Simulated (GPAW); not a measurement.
BaCu:

```xyz
2
Lattice="0.0000 2.9876 2.9876 2.9876 0.0000 2.9876 2.9876 2.9876 0.0000" Properties=species:S:1:pos:R:3 pbc="T T T"
Ba    0.0000    0.0000    0.0000
Cu    2.9876    2.9876    2.9876
```

The cell was built by a generator and needn't be a form met in nature.

```yaml
Program: GPAW 26.7.0
Task: relaxation of cell and atoms
Functional: r2SCAN
Dispersion: D4
Potentials_or_basis: GPAW PAW data sets (gpaw-data 1.2.1)
Cutoff: 600 eV
Basis: pw
k_mesh: 8 × 8 × 8
Occupations: fermi-dirac, width 0.05 eV
Spin: no spin polarisation
```

At the start: pressure 11.0 GPa; volume 26.67 Å³/atom.

Question: Where does the relaxation end?

Answer: Over 5 steps the energy falls by 246.8 meV/atom and the volume is 35.60 Å³/atom (+33.5 %); space group Fm-3m (No. 225, to 0.05 Å).

The path:
```csv
step,energy change (eV),largest force (eV/Å),pressure (GPa),volume (Å³)
1,0.0000,0.0000,10.98,53.33
2,-0.1319,0.0000,8.84,55.46
3,-0.4809,0.0000,1.18,67.86
4,-0.4931,0.0000,0.21,70.59
5,-0.4937,0.0000,0.01,71.21
```

Final structure:
```cif
data_structure
_symmetry_space_group_name_H-M 'P 1'
_symmetry_Int_Tables_number 1
_cell_length_a 4.6524
_cell_length_b 4.6524
_cell_length_c 4.6524
_cell_angle_alpha 60.000
_cell_angle_beta 60.000
_cell_angle_gamma 60.000
_cell_volume 71.21
loop_
_atom_site_label
_atom_site_type_symbol
_atom_site_fract_x
_atom_site_fract_y
_atom_site_fract_z
_atom_site_occupancy
Ba1 Ba 0.00000 0.00000 0.00000 1
Cu1 Cu 0.50000 0.50000 0.50000 1
```

Caveat: with these Cu and Au data sets, volumes or pressures lay over 1.5 % or 2 GPa off other programs in two to four cells of ten; the real-space grid changes only in steps as the cell moves; the volume moved by over 15 % at a fixed basis, so the end points are rough; the PAW data sets were made with another functional, which shifts forces and pressure a little; pairwise dispersion overbinds metals, which lowers pressure and volume.

Timing: the r2SCAN+D4 cell relaxation behind this (2 atoms in its input) took 22 min of wall time on one thread of Arm Neoverse V1. The host was shared with other jobs, which can slow a run.
